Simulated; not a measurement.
Theory: DFT PBE, scalar-relativistic, plane waves, PAW. Settings: cutoff 420 eV, Γ-centred meshes spaced at most about 0.3 Å⁻¹, and about 0.25 Å⁻¹ or finer for metals (2π included), Gaussian smearing. No spin polarisation.

Each guess is relaxed in cell and atoms at zero pressure, on a coarse mesh first where it starts far from rest and then on a converged one. The steps can't lower the symmetry of the start, but it can rise. Energies are static (0 K, no zero-point motion).

Two unrelaxed guesses for Hf₂SiOF₂:

Guess 1.

```yaml
crystal:
  lattice:
    - [3.89799, 0.00000, 0.00000]
    - [0.00000, 3.89799, 0.00000]
    - [0.00000, 0.00000, 4.95673]
  atoms:
    - { symbol: Hf, position: [0.50000, 0.50000, 0.72117] }
    - { symbol: Hf, position: [0.50000, 0.50000, 0.27883] }
    - { symbol: Si, position: [0.00000, 0.00000, 0.50000] }
    - { symbol: O, position: [0.00000, 0.00000, 0.00000] }
    - { symbol: F, position: [0.50000, 0.00000, 0.00000] }
    - { symbol: F, position: [0.00000, 0.50000, 0.00000] }
```

Guess 2.

```yaml
crystal:
  lattice:
    - [3.90476, 0.00000, 0.00000]
    - [0.00000, 3.90476, 0.00000]
    - [0.00000, 0.00000, 5.01246]
  atoms:
    - { symbol: Hf, position: [0.00000, 0.50000, 0.00000] }
    - { symbol: Hf, position: [0.50000, 0.00000, 0.00000] }
    - { symbol: Si, position: [0.00000, 0.00000, 0.00000] }
    - { symbol: O, position: [0.00000, 0.00000, 0.50000] }
    - { symbol: F, position: [0.50000, 0.50000, 0.27880] }
    - { symbol: F, position: [0.50000, 0.50000, 0.72120] }
```

Question: Do they relax into the same structure? If not, which is lower?

Answer: No. Guess 2 ends lower, by 264 meV/atom. Guess 1: P4/mmm at 12.6 Å³/atom → P4/mmm at 14.6 Å³/atom; Guess 2: P4/mmm at 12.7 Å³/atom → P4/mmm at 16.8 Å³/atom. The shortest distance is 1.96 Å (O–F) in the end of guess 1 and 2.11 Å (F–F) in the end of guess 2. End of guess 1. Conventional cell: a = 3.919 Å, c = 5.720 Å. Hf has 4 F at 2.45 Å, 1 Hf at 2.78 Å, 1 Hf at 2.94 Å, 4 Si at 3.10 Å and 4 O at 3.14 Å; Si is surrounded by 2 O at 2.86 Å and 8 Hf at 3.10 Å; around O lie 4 F at 1.96 Å, 2 Si at 2.86 Å and 8 Hf at 3.14 Å; F is surrounded by 2 O at 1.96 Å and 4 Hf at 2.45 Å. End of guess 2. Conventional cell: a = 4.844 Å, c = 4.308 Å. Hf is surrounded by 2 Si at 2.42 Å and 4 F at 2.64 Å; around Si lie 2 O at 2.15 Å and 4 Hf at 2.42 Å; around O lie 2 Si at 2.15 Å; F has 2 F at 2.11–2.20 Å and 4 Hf at 2.64 Å.

Ends held by symmetry can be saddle points. Neither end is the lowest form computed: that has space group P4mm (No. 99) and lies 1.43 eV/atom below the better end. Spin–orbit coupling, which can matter for Hf, is left out. Some types were kept out of the candidates beforehand, so the set may lack a known form.
